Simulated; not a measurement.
This run works on a generated trial structure, not on a known crystal.

Input and command of a plane-wave DFT calculation:

```yaml
crystal:
  lattice:
    - [3.9246773288, 0.0, 0.0]
    - [0.0, 3.9246773288, 0.0]
    - [0.0, 0.0, 3.9246773288]
  atoms:
    - { symbol: Pr, position: [0.0, 0.0, 0.0] }
    - { symbol: Sb, position: [0.5, 0.5, 0.5] }
basis:
  ecutwfc: 660
kpoints:
  mp_grid: { grid: [14, 14, 14] }
hamiltonian:
  xc: pbe
  pseudopotentials:
    kind: paw
    paw: { Pr: "pseudopotentials/pbe/nc/lanthanide_3plus/Pr.nc.paw" }
scf:
  occupations: { method: gaussian, width: 0.1 }
output:
  forces: true
  stress: true
  eigenvalues: true
  write_density: true
  write_potential: true
  elf: true
  volumetric_format: npy
relax:
  adjacent_minimum: "off"
  f_tol: 0.01
  max_steps: 80
  cell: { stress_tol: 0.05 }
```

```bash
dft run input.yaml --threads 1 --pin off --max-ram 2560MiB --backend cpu --events-out ev --progress --plain --runs-dir out
```

Processor: Intel(R) Xeon(R) Processor @ 2.50GHz (Skylake/Cascade Lake), 1 thread, on a host shared with other jobs.

Question: How long does it run, and how much memory does it take?

Answer: About 99 s, peak memory 0.53 GiB. It solves 17 bands at 120 k points (after reduction by symmetry) with about 2325 plane waves (on the last cell), in 16 SCF iterations over 3 ionic steps.

With its 4f electrons in the core of a norm-conserving potential, the lanthanide is trivalent by construction, without f bands, f moments or other valences.
